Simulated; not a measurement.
The calculation used DFT PBE, scalar-relativistic, plane waves, PAW. All cells share a 420 eV cutoff and Γ-centred k meshes spaced about 0.3 Å⁻¹ or finer (0.25 for metals, 2π included). No spin polarisation.

All energies are static (0 K, no zero-point motion).

Compare these two cells of GaAs₃, each relaxed at this level.

A.

Space group P3m1 (No. 156). a = 3.968 Å, b = 3.968 Å, c = 13.455 Å, α = 90.00°, β = 90.00°, γ = 120.00°
| atom | site | symmetry | x | y | z |
| --- | --- | --- | --- | --- | --- |
| Ga | 1b | 3m. | 0.3333 | 0.6667 | 0.0844 |
| Ga | 1c | 3m. | 0.6667 | 0.3333 | 0.3344 |
| As | 1b | 3m. | 0.3333 | 0.6667 | 0.2725 |
| As | 1c | 3m. | 0.6667 | 0.3333 | 0.5230 |
| As | 1a | 3m. | 0.0000 | 0.0000 | 0.0155 |
| As | 1a | 3m. | 0.0000 | 0.0000 | 0.6108 |
| As | 1b | 3m. | 0.3333 | 0.6667 | 0.7624 |
| As | 1c | 3m. | 0.6667 | 0.3333 | 0.8550 |

B.

Space group R-3m:H (No. 166). a = 7.651 Å, b = 7.651 Å, c = 10.333 Å, α = 90.00°, β = 90.00°, γ = 120.00°
```csv
atom,site,symmetry,x,y,z
Ga,6c,3m,0.3333,0.6667,0.4486
As,18h,.m,0.4920,0.5080,0.2289
```

Question: Which is lower in energy, and by how much?

Answer: A is lower, by 53 meV/atom. A has space group P3m1 (No. 156), 22.9 Å³/atom and a gap of 0.13 eV on its mesh; B has space group R-3m (No. 166), 21.8 Å³/atom and no gap. Counting As atoms around Ga (those within 1.25 times the shortest such distance or 1.15 times the sum of covalent radii; a plus sign parts nearer from farther groups), A has Ga 4 and B has Ga 3+3. A holds As–As nets (shortest 2.58 Å); B holds As–As units of three or more atoms (shortest 2.46 Å). In A, Ga on its first site has 4 As at 2.47–2.53 Å; Ga on its second site has 4 As at 2.44–2.54 Å; As on its first site is surrounded by 4 Ga at 2.44–2.53 Å; 5 more sites not described. In B, around Ga lie 3 As at 2.60 Å and 3 As at 3.09 Å; As has 2 As at 2.46 Å, 1 Ga at 2.60 Å and 1 Ga at 3.09 Å. Both come from trial cells of a structure search.

Weakly bound directions are ill-defined at this level, which has no dispersion term (P3m1), and this can change margins and order among such cells. Kohn–Sham gaps at this level usually fall short of measured ones. Small gaps are read on the mesh alone, and bands can cross between its points. With atoms moved at random, A came back. B had no clear such test and can be a saddle point.

Of two of the runs behind this (PBE cell relaxation; inputs of 8 atoms), the shorter took 2.5 min of wall time and the longer 9.6 min, on one thread of Arm Neoverse V2. Launch command: `dft run input.yaml --threads 1 --pin off --max-ram 2560MiB --backend cpu --events-out ev --progress --plain --runs-dir out`. The hosts were shared, and the program was a development build.
